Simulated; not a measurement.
In AlOs (CsCl type) the Os atom of the primitive cell, with all its periodic images, is moved by 0.02 Å along x.

```
Os Al
1.0
     3.02000    0.00000    0.00000
     0.00000    3.02000    0.00000
     0.00000    0.00000    3.02000
Os Al
1 1
Direct
  0.00662 0.00000 0.00000
  0.50000 0.50000 0.50000
```

Computed with an electronic-structure code, PBE, plane waves, PAW datasets (earlier set, tuned by hand).

Cutoff 900 eV; k-mesh 8×8×8 Γ-centred; Fermi–Dirac smearing of 0.1 eV; no spin polarisation; no spin–orbit coupling.

**Question.** What force results, and what does it mean for the zone-centre vibration?

**Answer.** The force on it along the displacement is -0.1706 eV/Å, a force constant of 8.53 eV/Å². With the reduced mass of 23.63 u the zone-centre optical mode lies at 313 cm⁻¹ (9.39 THz) in this finite-step estimate.

```
atom  Fx (eV/Å)  Fy (eV/Å)  Fz (eV/Å)
 Os1    -0.1706     0.0000     0.0000
 Al2     0.1706     0.0000     0.0000
```

The k-mesh is modest, so these values aren't fully converged in k.
